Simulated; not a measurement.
LaN (zincblende), relaxed with r2SCAN: it is cubic, F-43m (No. 216); conventional cell a = 5.605 Å, 22.01 Å³ an atom. La is surrounded by 4 N at 2.43 Å; N is surrounded by 4 La at 2.43 Å. The primitive cell holds 2 atoms in 44.02 Å³. (Calculated; non-magnetic; the phase may be known or hypothetical.)

Computed values: PBE gives a gap of 1.17 eV and PBE0 (25 % exact exchange) 2.85 eV; one over PBE's mean ε∞ is 0.124. HSE06+SOC (4×4×4) gives a least gap of 2.08 eV and a least direct gap of 3.11 eV. r2SCAN's ε∞ is 7.36. On the PBEsol cell (Ω = 42.66 Å³ for two atoms) PBEsol gives ω_TO = 343.0 cm⁻¹, Z* = ±3.679 and ε∞ = 8.459.

Problem. What is the density?

Solution. The cell holds 1 La, 1 N: M = 1×138.905 + 1×14.007 = 152.91 u in V = 44.02 Å³. ρ = 1.66054 × M/V = 1.66054 × 152.91/44.02 = 5.768 g/cm³, for the static r2SCAN lattice.

Problem. Taking the gap as linear in the share of unscreened exchange, estimate the gap of the hybrid whose share is 1/ε∞.

Solution. The slope is (2.85 − 1.17)/0.25 = 6.72 eV per unit share, so E_g ≈ 1.17 + 6.72 × 0.124 = 2.00 eV. The run with that share gives 2.00 eV (6×6×6 mesh), 0.00 eV from the straight line.

Problem. At what wavelength does absorption set in by HSE06+SOC, excitons left aside?

Solution. λ = 1239.84 eV nm/E: 596 nm for the least gap, where it needs phonons and is weak, and 399 nm for direct transitions.

Problem. What refractive index and reflectivity at normal incidence follow, below the gap and above the phonons?

Solution. n = √7.36 = 2.713; R = ((n − 1)/(n + 1))² = (1.713/3.713)² = 21.3 % a face.

Problem. Work out the longitudinal frequency.

Solution. ω_LO² − ω_TO² = 4π Z*² e²/(ε∞ μ Ω), with μ = 138.91×14.01/152.91 = 12.726 u and e² = 14.400 eV Å; √(eV/(u Å²)) is 521.47 cm⁻¹. That gives 1.45e+05 cm⁻², so ω_LO = √(343.0² + 1.45e+05) = 512.5 cm⁻¹; the program prints 512.5.

Problem. What static dielectric constant follows from Lyddane-Sachs-Teller, and how strong is the polar coupling 1/ε∞ − 1/ε⁰?

Solution. ε⁰ = ε∞ (ω_LO/ω_TO)² = 8.459 × (512.5/343.0)² = 18.89 (the run: 18.89). 1/ε∞ − 1/ε⁰ = 0.1182 − 0.0529 = 0.0653, the factor that enters the Fröhlich constant.

Only the levels marked +SOC include spin-orbit coupling.

The meshes of the hybrids are coarse, so their gaps aren't converged to the digits shown.

Timing: 11 timed runs behind this needed 1.5 s to 2.3 min of wall time each (median 13 s), on 2 threads of Arm Neoverse V1. Of these: PBE band structure (2 atoms), 1.9 s; PBE relaxation (2 atoms), 5.8 s; PBEsol relaxation (2 atoms), 6.7 s; r2SCAN relaxation (2 atoms), 8.4 s; PBEsol phonon run, 15 s; PBE0 single point (2 atoms), 76 s. Launch command: `dft run input.yaml --threads 2 --pin off --max-ram 2211MiB --backend cpu --events-out ev --progress --plain --runs-dir out`. The times give a sense of scale, and aren't a controlled comparison. The hosts were shared with other jobs. The program was a development build.
